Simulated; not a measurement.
Level of theory: DFT PBE, scalar-relativistic, plane waves, PAW. Cutoff 420 eV, Γ-centred meshes of about 0.25 Å⁻¹ or finer for metals and 0.3 Å⁻¹ for insulators (2π included), Gaussian smearing. No spin polarisation.

These are static total energies at zero pressure.

Compare these two cells of Cd3Cl2, each relaxed at this level.

A.

```yaml
crystal:
  lattice:
    - [3.24444, -6.33651, 0.00000]
    - [3.24444, 6.33651, 0.00000]
    - [0.00000, 0.00000, 6.41828]
  atoms:
    - { symbol: Cd, position: [0.39378, 0.10622, 0.75000] }
    - { symbol: Cd, position: [0.10622, 0.39378, 0.25000] }
    - { symbol: Cd, position: [0.60622, 0.89378, 0.25000] }
    - { symbol: Cd, position: [0.89378, 0.60622, 0.75000] }
    - { symbol: Cd, position: [0.50000, 0.50000, 0.50000] }
    - { symbol: Cd, position: [0.00000, 0.00000, 0.00000] }
    - { symbol: Cl, position: [0.31688, 0.68312, 0.87051] }
    - { symbol: Cl, position: [0.18312, 0.81688, 0.37051] }
    - { symbol: Cl, position: [0.68312, 0.31688, 0.12949] }
    - { symbol: Cl, position: [0.81688, 0.18312, 0.62949] }
```

B.

```yaml
crystal:
  lattice:
    - [1.85624, 1.07170, 12.01291]
    - [-1.85624, 1.07170, 12.01291]
    - [0.00000, -2.14340, 12.01291]
  atoms:
    - { symbol: Cd, position: [0.00000, 0.00000, 0.00000] }
    - { symbol: Cd, position: [0.19625, 0.19625, 0.19625] }
    - { symbol: Cd, position: [0.80375, 0.80375, 0.80375] }
    - { symbol: Cl, position: [0.42510, 0.42510, 0.42510] }
    - { symbol: Cl, position: [0.57490, 0.57490, 0.57490] }
```

Question: Which form is favoured at zero pressure, and by what margin per atom?

Answer: They are level within the accuracy (4 meV/atom apart, with A the lower in these runs). A has space group Cmce (No. 64), 26.4 Å³/atom and no gap on its mesh; B has space group R-3m (No. 166), 28.7 Å³/atom and no gap. Counting Cl atoms around Cd (those within 1.25 times the shortest such distance or 1.15 times the sum of covalent radii; a plus sign parts nearer from farther groups; the shortest distance is added where it is long for a bond; a slash parts the counts of unlike sites), A has Cd 4/2+6 from 3.3 Å and B has Cd 3/6 from 3.9 Å. Both come from trial cells of a structure search, whose lowest cell (P-1, 30.3 Å³/atom) lies 68 meV/atom below the lower of the two.

No dispersion correction is applied, so the spacing and binding between layers, chains or molecules are poorly described (R-3m), and this can change margins and order among such cells. The zero gap of Cmce, R-3m may come from the functional, which often closes small gaps, or the cell may be a true semimetal. A magnetic state wasn't ruled out in cells without spin, among them R-3m. Cells relaxed within their symmetry can be saddle points. Some candidate types were left out of the draw beforehand, so a known form may be missing.

Timing: 3 of the runs behind this (PBE cell relaxation; inputs of 5 to 10 atoms) took 82 s to 9.9 min of wall time each, on one thread of Arm Neoverse V1. Launch command: `dft run input.yaml --threads 1 --pin off --max-ram 2560MiB --backend cpu --events-out ev --progress --plain --runs-dir out`. The hosts were shared, so the times are rough. The program was a development build.
